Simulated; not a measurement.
Theory: DFT PBE, scalar-relativistic, plane waves, PAW. All cells share a 420 eV cutoff and Γ-centred k meshes spaced about 0.3 Å⁻¹ or finer (0.25 for metals, 2π included). Collinear spin where magnetic atoms keep a moment.

Temperature and zero-point effects are left out.

Two relaxed structures of InMoSe3:

A. (ferromagnetic moments up to 0.6 μB)

```
In Mo Se
1.0
     4.78576    0.00000    0.00000
     0.00000    4.78576    0.00000
     0.00000    0.00000    6.22200
In Mo Se
1 1 3
Cartesian
  0.0000 0.0000 1.2129
  2.3929 2.3929 3.8516
  2.3929 2.3929 6.1320
  0.0000 2.3929 3.0127
  2.3929 0.0000 3.0127
```

B. (ferromagnetic moments up to 0.7 μB)

```
In Mo Se
1.0
     7.03353    0.00000    0.00000
    -3.51676    6.09122    0.00000
     0.00000    0.00000    5.96565
In Mo Se
2 2 6
Direct
  0.33333 0.66667 0.75000
  0.66667 0.33333 0.25000
  0.00000 0.00000 0.00000
  0.00000 0.00000 0.50000
  0.16973 0.83027 0.25000
  0.33947 0.16973 0.75000
  0.16973 0.33947 0.25000
  0.83027 0.16973 0.75000
  0.66053 0.83027 0.25000
  0.83027 0.66053 0.75000
```

**Question.** Which form is favoured at zero pressure, and by what margin per atom?

**Answer.** B is lower, by 93 meV/atom. A has space group P4mm (No. 99), 28.5 Å³/atom and no gap on its mesh; B has the hexagonal perovskite (2H) type, space group P6_3/mmc (No. 194), 25.6 Å³/atom and no gap. Counting Se atoms around In and Mo (those within 1.25 times the shortest such distance or 1.15 times the sum of covalent radii, 1.27 where that leaves under three; a plus sign parts nearer from farther groups; the shortest distance is added where it exceeds 1.18 times the sum of covalent radii), A has In 4+4, Mo 1+4 and B has In 12 from 3.5 Å, Mo 6. Both come from trial cells of a structure search, whose lowest cell (P-6m2, 27.4 Å³/atom) lies 194 meV/atom below the lower of the two.

No dispersion correction is applied, so the spacing and binding between layers, chains or molecules are poorly described (P4mm), and this can change margins and order among such cells. The magnetic state reached may not be the lowest. Cells relaxed within their symmetry can be saddle points. Some structure types and database cells were kept out of the candidates from the start, so a known form may be missing.

Run times: 3 of the runs behind this (PBE cell relaxation; inputs of 5 to 10 atoms) took 5.1 to 15 min of wall time each, on one thread of AMD EPYC 7R43 (Zen 3). Launch command: `dft run input.yaml --threads 1 --pin off --max-ram 2560MiB --backend cpu --events-out ev --progress --plain --runs-dir out`. The hosts were shared, so the times are rough. The program was a development build.
